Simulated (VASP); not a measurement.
The system is AlAs.

```
Al As
1.0
     4.01340    0.00000    0.00000
     0.00000    5.67580    0.00000
     0.00000    0.00000    4.15191
Al As
2 2
Direct
  0.00000 0.00000 0.00000
  0.50000 0.50000 0.50000
  0.00000 0.25000 0.50000
  0.50000 0.75000 0.00000
```

The cell was built by a generator and isn't the measured one.

Base run:

```yaml
Program: VASP 6.6.1
Functional: PBE0
Potentials_or_basis: VASP PAW PBE potentials, release 64 (Al, As)
Cutoff: 520 eV
k_mesh: 5 × 3 × 5
Occupations: gaussian, width 0.02 eV
Spin: no spin polarisation
```

Its results: band gap on the k mesh 2.66 eV; pressure -2.5 GPa; largest force 0.224 eV/Å.

Q: The run is repeated on the same cell with these changes: functional from PBE0 to HSE06; k mesh from 5 × 3 × 5 to 5 × 4 × 5. What comes out?

A: Band gap on the k mesh 2.03 eV; pressure -2.3 GPa; largest force 0.223 eV/Å.

Several settings changed at once, so the effect can't be laid on one alone.

Caveats: the PAW data sets were made with another functional, which shifts forces and pressure a little.

Wall times with 4 atoms in the input: PBE0 band structure, 7.5 min; HSE06 band structure, 11 min. They ran on 4 MPI ranks of Intel Xeon 6975P-C (Granite Rapids). Launch command: `mpirun -np 4 vasp_std > vasp.out`. The times give a sense of scale, and aren't a controlled comparison. The hosts were shared with other jobs.
